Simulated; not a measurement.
TiTe₃: from a trial structure to a relaxed crystal

The calculation used DFT PBE, scalar-relativistic, plane waves, PAW. Cutoff 420 eV, Γ-centred k mesh, Gaussian smearing, no spin polarisation in the final step.

The start puts TiTe₃ on the Li3N structure type (P6/mmm, No. 191), with Ti in place of N, Te in place of Li, at a guessed volume.

```
CELL_PARAMETERS angstrom
5.06122 0.00000 0.00000
-2.53061 4.38314 0.00000
0.00000 0.00000 5.34159
ATOMIC_POSITIONS crystal
Ti 0.00000 0.00000 0.00000
Te 0.00000 0.00000 0.50000
Te 0.33333 0.66667 0.00000
Te 0.66667 0.33333 0.00000
```

Steps on the 12×12×10 mesh (4 atoms). 5 of 5 steps are shown, and the free energy counts from the last. Trial steps that were taken back and renewals of the plane-wave basis can be among the rows.

| step | ΔF (meV/atom) | V (Å³/atom) | P (GPa) |
| --- | --- | --- | --- |
| 1 | 30.0 | 29.62 | 3.64 |
| 2 | 7.9 | 32.71 | -1.78 |
| 3 | 0.5 | 31.67 | -0.32 |
| 4 | 0.2 | 31.45 | 0.02 |
| 5 | 0.0 | 31.45 | 0.02 |

A final relaxation ran on a 12×12×10 mesh. The relaxed crystal, P6/mmm (No. 191):

```
Ti Te
1.0
     5.22650    0.00000    0.00000
    -2.61325    4.52628    0.00000
     0.00000    0.00000    5.31790
Ti Te
1 3
Direct
  0.00000 0.00000 0.00000
  0.00000 0.00000 0.50000
  0.33333 0.66667 0.00000
  0.66667 0.33333 0.00000
```

| Item | Value |
| --- | --- |
| Volume per atom | 31.45 Å³ |
| Density | 5.68 g/cm³ |
| Energy over the elements | -0.11 eV/atom |
| Gap on the 12×12×10 mesh | 0 eV (a metal) |

Formation energies are uncorrected and refer to the elements' standard structures at the same level.

The final run used a 12×12×10 mesh on its 4-atom cell and 0.10 eV smearing. The k mesh leaves about 4 meV/atom of noise in metals. Spin–orbit coupling is left out.

Symmetry constrained the relaxation, so the result can be a saddle point.

Cost: 3 runs of about 3.2 core-minutes in all, on Arm Neoverse V2 (shared hosts).